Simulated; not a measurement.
Level of theory: DFT PBE, scalar-relativistic, plane waves, PAW. All cells share a 420 eV cutoff and Γ-centred k meshes spaced about 0.3 Å⁻¹ or finer (0.25 for metals, 2π included). No spin polarisation.

Structures of W5C, relaxed with PBE:

#1.

Space group I4/mmm (No. 139). a = 3.142 Å, b = 3.142 Å, c = 17.658 Å, α = 90.00°, β = 90.00°, γ = 90.00°
```tsv
atom	site	symmetry	x	y	z
W	4e	4mm	0.5000	0.5000	0.1168
W	2a	4/mmm	0.0000	0.0000	0.0000
W	4e	4mm	0.5000	0.5000	0.2969
C	2b	4/mmm	0.5000	0.5000	0.0000
```

#2.

Space group P-3m1 (No. 164). a = 3.013 Å, b = 3.013 Å, c = 11.165 Å, α = 90.00°, β = 90.00°, γ = 120.00°
```
atom  site  symmetry       x       y       z
   W    2d       3m. 0.3333  0.6667  0.1102
   W    1b      -3m. 0.0000  0.0000  0.5000
   W    2d       3m. 0.3333  0.6667  0.6891
   C    1a      -3m. 0.0000  0.0000  0.0000
```

#3.

Space group I4/m (No. 87). a = 6.412 Å, b = 6.412 Å, c = 4.237 Å, α = 90.00°, β = 90.00°, γ = 90.00°
```json
{"atom": "W", "site": "2a", "symmetry": "4/m..", "x": "0.0000", "y": "0.0000", "z": "0.0000"}
{"atom": "W", "site": "8h", "symmetry": "m..", "x": "0.1123", "y": "0.3079", "z": "0.5000"}
{"atom": "C", "site": "2b", "symmetry": "4/m..", "x": "0.0000", "y": "0.0000", "z": "0.5000"}
```

With PBE the energies per atom relative to #1 are: #2 +85 meV, #3 +34 meV.

Problem. Does r2SCAN, as single points on these cells at 500 eV, keep the order?

Solution. The order stays #1 < #3 < #2.

```csv
cell,group,"coarse PBE screen (meV/atom, to 10)","PBE, fine mesh (meV/atom)",r2SCAN at the PBE cell (meV/atom),r2SCAN pressure (GPa),gap PBE (eV),gap r2SCAN (eV)
#1,I4/mmm,0,0,0,-4.4,0.00,0.00
#2,P-3m1,100,85,103,-4.2,0.00,0.00
#3,I4/m,30,34,60,-4.5,0.00,0.00
```

Energies count from #1, gaps are read on the mesh, and pressure is positive in compression.

Even the lowest cell shown lies +0.16 eV/atom against the elements' standard structures at this level. Spin–orbit coupling, which can matter for W, is left out. Cells relaxed within their symmetry can be saddle points.

Wall time of the runs, where recorded: r2SCAN single point (3 runs, 6 atoms), 39 s to 1.9 min each on one thread; PBE cell relaxation (3 runs, 6 atoms), 1.8 to 4.3 min each on one thread; PBE phonon run, 32 min on 3 threads. They ran on Arm Neoverse V2. Launch command of the longest: `dft run input.yaml --threads 3 --pin off --max-ram 7680MiB --backend cpu --events-out ev --progress --plain --runs-dir out`. Each time covers all that its run computed. The hosts were shared with other jobs. The program was a development build.
